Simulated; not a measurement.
Structure relaxation of SiP2

All numbers below come from DFT PBE, scalar-relativistic, plane waves, PAW. Cutoff 420 eV, Γ-centred k mesh, Gaussian smearing, no spin polarisation in the final step.

The start puts SiP2 on the 2H molybdenite structure type (P6_3/mmc, No. 194), with Si in place of Mo, P in place of S, at a guessed volume.

```yaml
crystal:
  lattice:
    - [2.97828, 0.00000, 0.00000]
    - [-1.48914, 2.57927, 0.00000]
    - [0.00000, 0.00000, 11.58428]
  atoms:
    - { symbol: Si, position: [0.33333, 0.66667, 0.25000] }
    - { symbol: Si, position: [0.66667, 0.33333, 0.75000] }
    - { symbol: P, position: [0.33333, 0.66667, 0.62750] }
    - { symbol: P, position: [0.66667, 0.33333, 0.12750] }
    - { symbol: P, position: [0.33333, 0.66667, 0.87250] }
    - { symbol: P, position: [0.66667, 0.33333, 0.37250] }
```

Cell and atoms relax at zero pressure; the relaxation can't lower the symmetry of the start. After a coarse first stage the cell is made exact in the group found at 0.06 Å.

The zero of energy is the elements' standard structures at the same level; no fitted shifts are applied.

Problem. Describe the relaxed structure.

Solution. It keeps P6_3/mmc (No. 194), but not the shape of the type it started on. Conventional cell: a = 3.327 Å, c = 9.642 Å. Around Si lie 6 P at 2.44 Å; around P lie 3 Si at 2.44 Å and 3 P at 2.64 Å.

Space group P6_3/mmc (No. 194). a = 3.327 Å, b = 3.327 Å, c = 9.642 Å, α = 90.00°, β = 90.00°, γ = 120.00°
| atom | site | symmetry | x | y | z |
| --- | --- | --- | --- | --- | --- |
| Si | 2c | -6m2 | 0.3333 | 0.6667 | 0.2500 |
| P | 4f | 3m. | 0.3333 | 0.6667 | 0.5941 |

Problem. What are its volume, energy, density and gap?

Solution. The volume per atom is 15.41 Å³. The density is 3.23 g/cm³. The energy over the elements is 0.29 eV/atom and the gap on the 12×12×4 mesh is 0 eV (a metal).

The final run used a 12×12×4 mesh on its 6-atom cell and 0.10 eV smearing. The k mesh leaves about 4 meV/atom of noise in metals. A later test with randomly moved atoms came back to it. The steps took of the order of 110 core-seconds in all.

Cost: 5 runs of about 11 core-minutes in all, on Intel Xeon Platinum 8259CL (Skylake/Cascade Lake) (shared hosts).